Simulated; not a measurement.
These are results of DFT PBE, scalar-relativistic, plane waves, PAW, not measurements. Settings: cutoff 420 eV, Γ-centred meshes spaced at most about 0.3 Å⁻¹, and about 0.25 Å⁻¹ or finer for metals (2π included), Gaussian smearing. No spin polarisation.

These are static total energies at zero pressure.

Compare these two cells of CuHg3, each relaxed at this level.

A. Space group Pm-3m (No. 221), cubic, a = 4.368 Å. Cu has 12 Hg at 3.09 Å; around Hg lie 4 Cu at 3.09 Å and 8 Hg at 3.09 Å.

B. Space group Pm-3n (No. 223), cubic, a = 5.564 Å. Cu has 12 Hg at 3.11 Å; Hg is surrounded by 2 Hg at 2.78 Å, 4 Cu at 3.11 Å and 8 Hg at 3.41 Å.

**Question.** Which would you expect to be lower, and how large is the difference?

**Answer.** A is lower, by 15 meV/atom. A has the Cu3Au (L1_2) type, space group Pm-3m (No. 221), 20.8 Å³/atom and no gap on its mesh; B has the A15 type, space group Pm-3n (No. 223), 21.5 Å³/atom and no gap. Counting all near atoms (those within 1.25 times the shortest distance at each site; a plus sign parts nearer from farther groups), A has Cu 12, Hg 12 and B has Cu 12, Hg 2+12. The denser one is the lower, and pressure would at first widen the difference. Even the lower one lies +0.25 eV/atom against the reference forms of the elements (uncorrected), so neither is stable at this level. Both come from invented guesses. The lowest form computed isn't among them: it has space group Cmc2_1 (No. 36), 22.4 Å³/atom and lies 99 meV/atom below the best shown.

The k mesh leaves some 4 meV/atom of noise in the energy of each metallic cell. Spin–orbit coupling, which can matter for Hg, is left out. Cells relaxed within their symmetry can be saddle points. Some types were kept out of the candidates beforehand, so the set may lack a known form.
